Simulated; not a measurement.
An ordered 8-atom cell of AlIn3Sb4 on the zincblende lattice (I-42m): a relaxation of cell and atoms in a plane-wave code (r2SCAN). It starts from the PBE minimum.

```yaml
crystal:
  lattice:
    - [-3.2640442603, 3.2640442603, 6.5262371192]
    - [3.2640442603, -3.2640442603, 6.5262371192]
    - [3.2640442603, 3.2640442603, -6.5262371192]
  atoms:
    - { symbol: Al, position: [0.0, 0.0, 0.0] }
    - { symbol: Sb, position: [0.3595970479, 0.3595970479, 0.4779732955] }
    - { symbol: In, position: [0.75, 0.25, 0.5] }
    - { symbol: Sb, position: [0.1183762476, 0.6404029521, 0.0] }
    - { symbol: In, position: [0.5, 0.5, 0.0] }
    - { symbol: Sb, position: [0.8816237524, 0.8816237524, 0.5220267045] }
    - { symbol: In, position: [0.25, 0.75, 0.5] }
    - { symbol: Sb, position: [0.6404029521, 0.1183762476, 0.0] }
kpoints:
  mp_grid: { grid: [6, 6, 6] }
hamiltonian:
  xc: r2scan
scf:
  occupations: { method: fermi_dirac, width: 0.02 }
relax:
  f_tol: 0.005
  cell: {}
output:
  write_density: true
  write_potential: true
  elf: true
  volumetric_format: npy
```

The trajectory has 6 recorded frames, each with positions in Å and forces in eV/Å. The last, and any step after a large change of cell, is solved on a basis re-selected at its cell; pressure is positive in compression.

Step 1: energy 0.0 meV/atom from step 1, largest force component 0.027 eV/Å, pressure -1.44 GPa
```xyz
8
Lattice="-3.2640 3.2640 6.5262 3.2640 -3.2640 6.5262 3.2640 3.2640 -6.5262" Properties=species:S:1:pos:R:3:forces:R:3 pbc="T T T"
Al    0.0000    0.0000    0.0000    0.0000    0.0000    0.0000
Sb    1.5601    1.5601    1.5743    0.0240    0.0240    0.0274
In    0.0000    3.2640    3.2631    0.0000    0.0000    0.0000
Sb    1.7039   -1.7039    4.9520   -0.0240    0.0240   -0.0274
In    0.0000    0.0000    6.5262    0.0000    0.0000    0.0000
Sb    1.7039    1.7039    8.1005   -0.0240   -0.0240    0.0274
In    3.2640    0.0000    3.2631    0.0000    0.0000    0.0000
Sb   -1.7039    1.7039    4.9520    0.0240   -0.0240   -0.0274
```

Step 2: energy -1.6 meV/atom from step 1, largest force component 0.110 eV/Å, pressure +1.29 GPa
```xyz
8
Lattice="-3.2009 3.2009 6.3970 3.2009 -3.2009 6.3970 3.2009 3.2009 -6.3970" Properties=species:S:1:pos:R:3:forces:R:3 pbc="T T T"
Al    0.0000    0.0000    0.0000    0.0000    0.0000    0.0000
Sb    1.5402    1.5402    1.5551   -0.0671   -0.0671   -0.1096
In    0.0000    3.2009    3.1985    0.0000    0.0000    0.0000
Sb    1.6607   -1.6607    4.8419    0.0671   -0.0671    0.1096
In    0.0000    0.0000    6.3970    0.0000    0.0000    0.0000
Sb    1.6607    1.6607    7.9521    0.0671    0.0671   -0.1096
In    3.2009    0.0000    3.1985    0.0000    0.0000    0.0000
Sb   -1.6607    1.6607    4.8419   -0.0671    0.0671    0.1096
```

Step 3: energy -5.3 meV/atom from step 1, largest force component 0.030 eV/Å, pressure -0.05 GPa
```xyz
8
Lattice="-3.2297 3.2297 6.4548 3.2297 -3.2297 6.4548 3.2297 3.2297 -6.4548" Properties=species:S:1:pos:R:3:forces:R:3 pbc="T T T"
Al    0.0000    0.0000    0.0000    0.0000    0.0000    0.0000
Sb    1.5450    1.5450    1.5562    0.0135    0.0135    0.0299
In    0.0000    3.2297    3.2274    0.0000    0.0000    0.0000
Sb    1.6847   -1.6847    4.8986   -0.0135    0.0135   -0.0299
In    0.0000    0.0000    6.4548    0.0000    0.0000    0.0000
Sb    1.6847    1.6847    8.0111   -0.0135   -0.0135    0.0299
In    3.2297    0.0000    3.2274    0.0000    0.0000    0.0000
Sb   -1.6847    1.6847    4.8986    0.0135   -0.0135   -0.0299
```

Step 4: energy -5.4 meV/atom from step 1, largest force component 0.010 eV/Å, pressure -0.02 GPa
```xyz
8
Lattice="-3.2290 3.2290 6.4535 3.2290 -3.2290 6.4535 3.2290 3.2290 -6.4535" Properties=species:S:1:pos:R:3:forces:R:3 pbc="T T T"
Al    0.0000    0.0000    0.0000    0.0000    0.0000    0.0000
Sb    1.5467    1.5467    1.5600   -0.0038   -0.0038   -0.0101
In    0.0000    3.2290    3.2267    0.0000    0.0000    0.0000
Sb    1.6823   -1.6823    4.8935    0.0038   -0.0038    0.0101
In    0.0000    0.0000    6.4535    0.0000    0.0000    0.0000
Sb    1.6823    1.6823    8.0135    0.0038    0.0038   -0.0101
In    3.2290    0.0000    3.2267    0.0000    0.0000    0.0000
Sb   -1.6823    1.6823    4.8935   -0.0038    0.0038    0.0101
```

Step 5: energy -5.4 meV/atom from step 1, largest force component 0.000 eV/Å, pressure 0.00 GPa
```xyz
8
Lattice="-3.2285 3.2285 6.4524 3.2285 -3.2285 6.4524 3.2285 3.2285 -6.4524" Properties=species:S:1:pos:R:3:forces:R:3 pbc="T T T"
Al    0.0000    0.0000    0.0000    0.0000    0.0000    0.0000
Sb    1.5460    1.5460    1.5587   -0.0001   -0.0001    0.0000
In    0.0000    3.2285    3.2262    0.0000    0.0000    0.0000
Sb    1.6824   -1.6824    4.8937    0.0001   -0.0001    0.0000
In    0.0000    0.0000    6.4524    0.0000    0.0000    0.0000
Sb    1.6824    1.6824    8.0111    0.0001    0.0001    0.0000
In    3.2285    0.0000    3.2262    0.0000    0.0000    0.0000
Sb   -1.6824    1.6824    4.8937   -0.0001    0.0001    0.0000
```

Step 6: energy -5.3 meV/atom from step 1, largest force component 0.000 eV/Å, pressure 0.00 GPa
```xyz
8
Lattice="-3.2285 3.2285 6.4524 3.2285 -3.2285 6.4524 3.2285 3.2285 -6.4524" Properties=species:S:1:pos:R:3:forces:R:3 pbc="T T T"
Al    0.0000    0.0000    0.0000    0.0000    0.0000    0.0000
Sb    1.5460    1.5460    1.5587   -0.0001   -0.0001    0.0000
In    0.0000    3.2285    3.2262    0.0000    0.0000    0.0000
Sb    1.6824   -1.6824    4.8937    0.0001   -0.0001    0.0000
In    0.0000    0.0000    6.4524    0.0000    0.0000    0.0000
Sb    1.6824    1.6824    8.0111    0.0001    0.0001    0.0000
In    3.2285    0.0000    3.2262    0.0000    0.0000    0.0000
Sb   -1.6824    1.6824    4.8937   -0.0001    0.0001    0.0000
```

In 5 steps the volume changed by -3.3 %; between the first SCF and the last, each on a basis chosen for its cell, the energy fell by 5.3 meV an atom. Final cell: it is tetragonal, I-42m (No. 121); conventional cell a = 6.457 Å, c = 12.905 Å, 33.63 Å³ an atom. Around Al lie 4 Sb at 2.69 Å; around Sb lie 1 Al at 2.69 Å and 3 In at 2.83–2.84 Å; around In lie 4 Sb at 2.83 Å; around In lie 4 Sb at 2.84 Å.

Run as `dft run input.yaml --threads 2 --pin off --max-ram 20275MiB --backend cpu --events-out ev --progress --plain --runs-dir out`. Wall time 2.9 min on 2 threads of AMD EPYC 7R13 Processor (Zen 3), on a shared host, load about 1.7 per core; peak host memory 1.8 GiB.

Spin-unpolarised throughout. Whether this structure exists isn't addressed.
